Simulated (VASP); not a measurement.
Crystal: SnS.

```
Sn S
1.0
     2.28523   -2.75952    0.00000
     2.28523    2.75952    0.00000
     0.00000    0.00000    3.61376
Sn S
1 1
Cartesian
  0.0000 0.0000 0.0000
  2.2852 0.0000 1.8069
```

The cell was built by a generator and needn't be a form met in nature.

Base run:

| Property | Result |
| --- | --- |
| Program | VASP 6.6.1 |
| Functional | BLYP |
| Potentials or basis | VASP PAW PBE potentials, release 64 (Sn_d, S) |
| Cutoff | 520 eV |
| k mesh | 8 × 8 × 7 |
| Occupations | fermi-dirac, width 0.05 eV |
| Spin | no spin polarisation |

Its results: pressure 5.6 GPa.

The run is repeated on the same cell with these changes: functional from BLYP to PW91. What comes out?

Pressure 0.4 GPa.

PW91 binds more tightly than BLYP, so the same cell stands under less pressure.

Caveats: the PAW data sets were made with another functional, which shifts forces and pressure a little.

Wall time of the runs with 2 atoms in the input: BLYP band structure, 43 s; PW91 band structure, 48 s. They ran on one MPI rank of Intel Xeon 6975P-C (Granite Rapids). Each time covers all that its run computed. The hosts were shared with other jobs, which can slow a run.
